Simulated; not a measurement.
Put Sn₃Ge in Im-3m (No. 229): Sn on 6b; Ge on 2a.

Computed with an electronic-structure code, DFT PBE, scalar-relativistic, plane waves, PAW. Cutoff 420 eV, Γ-centred mesh, Gaussian smearing, no spin polarisation.

The zero of energy is the elements' standard structures at the same level; no fitted shifts are applied. The references include grey tin.

Task: Give the relaxed lattice parameters and positions.

Result:

Space group Im-3m (No. 229). a = 6.008 Å, b = 6.008 Å, c = 6.008 Å, α = 90.00°, β = 90.00°, γ = 90.00°
```json
{"atom": "Sn", "site": "6b", "symmetry": "4/mm.m", "x": "0.5000", "y": "0.0000", "z": "0.0000"}
{"atom": "Ge", "site": "2a", "symmetry": "m-3m", "x": "0.0000", "y": "0.0000", "z": "0.0000"}
```

Sn has 2 Ge at 3.00 Å and 4 Sn at 3.00 Å; Ge is surrounded by 6 Sn at 3.00 Å.

Task: And its energy and gap?

Result: The energy over the elements is +0.15 eV/atom. The gap on the 12×12×12 mesh of the 4-atom cell is 0 eV (a metal). It can't be a ground state, since the elements alone are lower.

The last run used Gaussian smearing of 0.10 eV. Symmetry constrained the relaxation, so the result can be a saddle point.

Wall times with 4 atoms in the input, where recorded: PBE single point, 2.6 s; PBE cell relaxation (2 runs), 9.2 to 65 s each. They ran on one thread of Intel Xeon Platinum 8259CL (Skylake/Cascade Lake). The times give a sense of scale, and aren't a controlled comparison. The hosts were shared, so the times are rough. The program was a development build.
